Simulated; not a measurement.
These are results of DFT PBE, scalar-relativistic, plane waves, PAW, not measurements. Settings: cutoff 420 eV, Γ-centred meshes spaced at most about 0.3 Å⁻¹, and about 0.25 Å⁻¹ or finer for metals (2π included), Gaussian smearing. Spin is collinear in cells that carry moments; the others ran without spin or lost their moments.

All energies are static (0 K, no zero-point motion).

Compare these two cells of Sr₃RuO, each relaxed at this level.

A. (parallel moments up to 0.4 μB) Space group I4/mcm (No. 140), tetragonal, a = 7.018 Å, c = 10.051 Å. Sr on a site of symmetry 422 has 2 O at 2.51 Å, 4 Ru at 3.51 Å and 8 Sr at 3.58 Å; Sr on a site of symmetry m2m is surrounded by 2 O at 2.55 Å, 2 Ru at 3.14 Å and 9 Sr at 3.58–3.76 Å; Ru has 4 Sr at 3.14 Å and 4 Sr at 3.51 Å; O has 6 Sr at 2.51–2.55 Å.

B. (no moments) Space group P4/nmm (No. 129), tetragonal, a = 3.706 Å, c = 18.680 Å. Sr on its first site has 1 O at 2.85 Å, 4 Ru at 3.07 Å, 1 Sr at 3.38 Å and 8 Sr at 3.71–3.85 Å; Sr on its second site has 5 O at 2.50–2.62 Å and 12 Sr at 3.64–3.85 Å; around Sr on its third site lie 4 Ru at 3.17 Å, 1 Sr at 3.38 Å and 4 Sr at 3.71 Å; Ru is surrounded by 8 Sr at 3.07–3.17 Å and 4 Ru at 3.71 Å; O is surrounded by 5 Sr at 2.50–2.62 Å and 1 Sr at 2.85 Å.

Question: Which would you expect to be lower, and how large is the difference?

Answer: B is lower, by 41 meV/atom. A has space group I4/mcm (No. 140), 24.8 Å³/atom and no gap on its mesh; B has space group P4/nmm (No. 129), 25.6 Å³/atom and no gap. Their magnetic states differ too. The lower one is the more open, so pressure narrows the difference. Both come from invented guesses.

A magnetic state wasn't ruled out in cells without spin, among them P4/nmm. Another magnetic order may lie lower. Cells relaxed within their symmetry can be saddle points.
